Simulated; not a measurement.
Cu Kα1 powder pattern (kinematic, no thermal factors).
```tsv
2θ (°)	relative intensity
11.26	21
22.63	7
32.23	7
34.23	31
34.25	100
39.75	45
47.73	6
57.46	28
57.48	26
58.78	2
62.57	3
68.61	12
68.63	23
68.64	13
72.11	2
72.15	8
77.86	1
81.20	1
85.67	9
86.76	1
```

The pattern is computed from a structure relaxed with DFT PBE, scalar-relativistic, plane waves, PAW. No spin polarisation. Its elements are C, Ge, Si.

Q: Give the structure.

A: SiGe₂C₃.
Space group P3m1 (No. 156). a = 3.204 Å, b = 3.204 Å, c = 7.853 Å, α = 90.00°, β = 90.00°, γ = 120.00°
```tsv
atom	site	symmetry	x	y	z
Si	1b	3m.	0.3333	0.6667	0.6653
Ge	1a	3m.	0.0000	0.0000	0.9972
Ge	1c	3m.	0.6667	0.3333	0.3373
C	1a	3m.	0.0000	0.0000	0.7412
C	1b	3m.	0.3333	0.6667	0.4250
C	1c	3m.	0.6667	0.3333	0.0840
```

A pattern alone doesn't exclude other cells with like lines; this is the one computed.

It was reached by relaxing an invented guess, and it needn't be the stable form of this composition.

Wall times with 6 atoms in the input, where recorded: PBE cell relaxation, 46 s; PBE single point, 2 min. They ran on one thread of Arm Neoverse V2. The times give a sense of scale, and aren't a controlled comparison. The hosts were shared, so the times are rough. The program was a development build.
